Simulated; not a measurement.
input.yaml

```yaml
crystal:
  lattice:
    - [3.5645040821, 0.0, 0.0]
    - [-1.7822520411, 3.086951087, 0.0]
    - [0.0, 0.0, 5.8650043133]
  atoms:
    - { symbol: Bi, position: [0.3333333333, 0.6666666667, 0.25] }
    - { symbol: Bi, position: [0.6666666667, 0.3333333333, 0.75] }
hamiltonian:
  xc: revpbe
  pseudopotentials:
    kind: paw
    paw:
      Bi: "pseudopotentials/Bi.paw"
basis:
  ecutwfc: 420
  fft_grid_basis: typed
kpoints:
  mp_grid: { grid: [17, 17, 9], shift: [0, 0, 0] }
magnetization:
  spin_polarized: false
scf:
  occupations: { method: fermi_dirac, width: 0.1 }
output:
  write_density: true
  write_potential: true
  elf: true
  volumetric_format: npy
```

Output

```
Engine: dft, x86_64-unknown-linux-gnu
Pseudopotentials: kind: paw
Pseudopotential: Bi, paw, valence charge 15, recommended cutoff 420 eV (normal) 
Functional definition: revPBE
  parameter kappa = 1.245
  parameter beta = 0.06672455060314922
  exchange = pbe_x(kappa = kappa, mu = beta*pi^2/3)
  correlation = pbe_c(beta = beta)
Crystal: 2 atoms, lattice volume = 64.535 Å³
Basis set: ecut = 420 eV, 1273 PW (Γ)
Bands: 19, of which v1, the nominal top of the filled ones, is band 15 counted from 1 (14 counted from 0)
Symmetry: 24 space group operations
Space group: P63/mmc (ITA 194), of the structure as read, at distance tolerance 4.0e-5 Å
k-points: 165 of 2601
Non-local potential: Bi, projectors of the file, l = 0: 2, l = 1: 2, l = 2: 2, l = 3: 2
PAW form: soft (Blöchl's): semilocal exchange-correlation on the pseudo side does not see the compensation charge
PAW frozen core: Bi, regenerated for the run's functional, and the local potential with it (the file was generated under x = pbe(κ = 0.804, μ = 0.2195149727645171), c = pbe(β = 0.06672455060314922))
PAW one-centre angular grid: Bi, 590 points (default); XC on 64 Gauss nodes
Initial density: superposition of atomic densities (neutral atoms: chi_scale 0, normalization atom), corrected by the library's trained network
Initial wavefunctions: pseudopotential atomic-orbital guess
Functional: x = revpbe(κ = 1.245, μ = 0.2195149727645171), c = pbe(β = 0.06672455060314922)
SCF iter   1: F=—  HF=-24814.997676 eV  |F-HF|=—  |Δ(HF+E_count)|=         —  Δρ=1.99e-3  dr2=2.01e-3  ethr=1.77e-3  ⟨swp⟩=5.8  Hψ=14783  notcnv=0
SCF iter   2: F=—  HF=-24814.996524 eV  |F-HF|=—  |Δ(HF+E_count)|=   1.15e-3  Δρ=8.69e-4  dr2=4.14e-4  ethr=6.70e-6  ⟨swp⟩=2.2  Hψ=6811  notcnv=0
SCF iter   3: F=—  HF=-24814.996734 eV  |F-HF|=—  |Δ(HF+E_count)|=   2.10e-4  Δρ=3.76e-4  dr2=8.94e-5  ethr=1.38e-6  ⟨swp⟩=2.4  Hψ=4282  notcnv=0
SCF iter   4: F=—  HF=-24814.996781 eV  |F-HF|=—  |Δ(HF+E_count)|=   4.66e-5  Δρ=7.23e-5  dr2=2.75e-6  ethr=2.98e-7  ⟨swp⟩=3.0  Hψ=6030  notcnv=0
iter 5 did not close the SCF: its close was put off for the readings that it lacked (scf_convergence_deferred on its scf_iter line)
SCF iter   5: F=-24814.996782 eV  HF=-24814.996782 eV  |F-HF|=2.47e-8  |Δ(HF+E_count)|=   7.43e-7  Δρ=1.01e-5  dr2=4.12e-8  ethr=9.16e-9  ⟨swp⟩=2.0  Hψ=5572  notcnv=0
SCF iter   6: F=-24814.996782 eV  HF=-24814.996782 eV  |F-HF|=1.84e-9  |Δ(HF+E_count)|=   3.61e-8  Δρ=3.69e-6  dr2=5.15e-9  ethr=1.37e-10  ⟨swp⟩=1.4  Hψ=8355  notcnv=0
SCF 1 converged in 6 iterations: F = -24814.996782 eV  dr2 = 5.15e-9
SCF converged after 6 iterations
Free energy (F): -24814.996782 eV
Harris-Foulkes:  -24814.996782 eV  (|F-HF|=1.84e-9)
Internal energy: -24814.954739 eV  (E = F + TS)
E sigma→0 (E₀):  -24814.975760 eV
Entropy (-TS):   -0.042043 eV (-21.022 meV/atom)
Fermi energy:    11.352858 eV
--- Per-component energies (eV) ---
  E_band       = -178.944967
  E_kinetic    = 602.588416
  E_local      = -2852.729662  (includes V_loc(G=0)·N_el)
  E_nonlocal   = 1119.779441
  E_hartree    = 905.273729
  E_xc         = -302.663201
  E_vxc        = -287.901387  (∫ρ·V_xc dr)
  E_paw        = -21348.063349  (= ΣΔE_a)
  E_vpaw       = -571.225363  (= ΣTr[D̂ρ^β])
  E_aug_tail   = -0.000826  (compensation charges beyond the density's cutoff)
  E_ewald      = -2939.221397
  E_core_change = 0.082111  (= ΣΔE_core)
  E_smearing   = -0.042043  (= −TS)
  E_closure    = 0.000000  (closes the sum)
  Σ components = -24814.996782   (vs F -24814.996782, Δ=0.00e0)
--- Band table (eV; the first three rows and the last of 165) ---
  k-point 0: bands = ["-11.7989", "-11.7884", "-11.7800", "-11.7800", "-11.7728", "-11.7728", "-11.7533", "-11.7533", "-11.6767", "-11.6767", "-2.0116", "0.6186", "6.2414", "14.6111", "14.6111", "16.0271", "16.0601", "16.0601", "18.2006"]
  k-point 1: bands = ["-11.7984", "-11.7886", "-11.7824", "-11.7824", "-11.7739", "-11.7739", "-11.7483", "-11.7483", "-11.6781", "-11.6781", "-1.9612", "0.4731", "6.5017", "14.6502", "14.6502", "15.3343", "16.0131", "16.0131", "18.2449"]
  k-point 2: bands = ["-11.7972", "-11.7892", "-11.7862", "-11.7862", "-11.7769", "-11.7769", "-11.7372", "-11.7372", "-11.6824", "-11.6824", "-1.8112", "0.1066", "7.2113", "13.9323", "14.7646", "14.7646", "15.8779", "15.8779", "18.3783"]
  k-point 164: bands = ["-11.7991", "-11.7984", "-11.7641", "-11.7401", "-11.7312", "-11.7284", "-11.7087", "-11.7074", "-11.6740", "-11.6718", "1.4403", "1.4872", "7.5991", "7.6837", "8.5921", "9.0203", "13.7219", "13.9143", "18.2040"]
```

Launched by

```sh
dft run input.yaml --threads 2 --pin off --max-ram 5120MiB --backend cpu --events-out ev --progress --plain --runs-dir out
```

On 2 threads of Intel(R) Xeon(R) Platinum 8488C (Sapphire Rapids) (shared host) this took about 4.1 s of wall time and 7.5 s of CPU time.
